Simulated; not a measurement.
**YbSi2 (AlB2 type): exact exchange against the cheap answer (a further series)**

An exercise on one series of results from a longer session: the logs are not shown, and one member is left open.

Method: DFT at several levels, plane waves, PAW.

2 further runs of the same task are left out: 1 that didn't finish, 1 set aside as unsound or not needed.

### The system as given

It takes space group P6/mmm (No. 191, hexagonal). The conventional cell has a = 3.946 Å, b = 3.946 Å, c = 3.719 Å, α = 90.00°, β = 90.00°, γ = 120.00°. Around Yb (site symmetry 6/mmm) lie 12 Si at 2.94 Å. Si (site symmetry -6m2) has 3 Si at 2.28 Å and 6 Yb at 2.94 Å as nearest neighbours.

Coordinates:

```cif
data_structure
_symmetry_space_group_name_H-M 'P6/mmm'
_symmetry_Int_Tables_number 191
_cell_length_a 3.9459
_cell_length_b 3.9459
_cell_length_c 3.7193
_cell_angle_alpha 90.000
_cell_angle_beta 90.000
_cell_angle_gamma 120.000
_cell_volume 50.15
loop_
_atom_site_label
_atom_site_type_symbol
_atom_site_symmetry_multiplicity
_atom_site_Wyckoff_symbol
_atom_site_fract_x
_atom_site_fract_y
_atom_site_fract_z
_atom_site_occupancy
Yb1 Yb 1 a 0.00000 0.00000 0.00000 1
Si1 Si 2 d 0.33333 0.66667 0.50000 1
```

At PBE, an earlier run found 9.00 GPa for this cell of 16.717 Å³/atom (8×8×6 mesh), metallic. The cell is compressed at this level.

The cell stays fixed from here on.

Levels to run, all on a 6×6×6 mesh: HSE06; ωPBEh; HSE06 form (fraction 0.3). Hardware: 4 threads of Arm Neoverse V1, shared host.

An earlier series ran PBE on this mesh: volume 16.717 Å³/atom, pressure 9.34 GPa, a metal on this mesh.

Set-up of the first run:

File input.yaml:

```yaml
crystal:
  lattice:
    - [3.9458968781, 1.0e-10, 0.0]
    - [-1.9729484391, 3.4172469371, 0.0]
    - [0.0, 0.0, 3.7192682528]
  atoms:
    - { symbol: Yb, position: [0.0, 0.0, 0.0] }
    - { symbol: Si, position: [0.3333333333, 0.6666666667, 0.5] }
    - { symbol: Si, position: [0.6666666667, 0.3333333333, 0.5] }
basis:
  ecutwfc: 420
  ecutrho_ratio: 4
kpoints:
  mp_grid: { grid: [6, 6, 6] }
hamiltonian:
  xc: hse06
scf:
  occupations: { method: gaussian, width: 0.05 }
  n_extra_bands: 10
output:
  forces: true
  stress: true
  eigenvalues: true
  populations: true
  hubbard: { sites: [{ species: Yb, l: f }] }
  dos: { projected: true, de: 0.02 }
```

On the command line:

```bash
dft run input.yaml --threads 4 --pin off --max-ram 6144MiB --backend cpu --events-out ev --progress --plain --runs-dir out
```

Among the steps run: HSE06; ωPBEh; HSE06 form (fraction 0.3).

One table of the session follows, with a row left open; its other results are not shown here.

It belongs to the step «The sweep». 

| level | pressure (GPa) |
| --- | --- |
| PBE (earlier series) | 9.3 |
| HSE06 | 10.9 |
| ωPBEh | ? |
| HSE06 form (fraction 0.3) | 11.2 |

Estimate the missing values for ωPBEh.

**Answer.** pressure (GPa): 10.5. In the column «pressure (GPa)» it lies between PBE (earlier series) (9.3) and HSE06 (10.9).

Caveats from the session: «metal» means no gap on the mesh; bands that overlap can still move apart without opening one. Gaps are over this coarse mesh alone, and total energies of different levels can't be compared. The program warned that the SCF threshold is loose for the stress of this hybrid run. For a metal under a hybrid functional this mesh is coarse. Warnings in the runs' records: stress scf threshold loose, stress exchange threshold loose, filled band counts differ across k points.

Time and hardware: 5 timed runs behind this (inputs of 3 atoms) took 1.1 to 27 s of wall time each (median 25 s), on 4 threads of Arm Neoverse V1. For example: PBE single point, 1.1 s; PBE fixed-volume relaxation, 5.4 s; wPBEh single point, 25 s; HSE06 single point, 26 s. This isn't a like-for-like benchmark. The machines were shared, so the times are rough. The program was a development build.
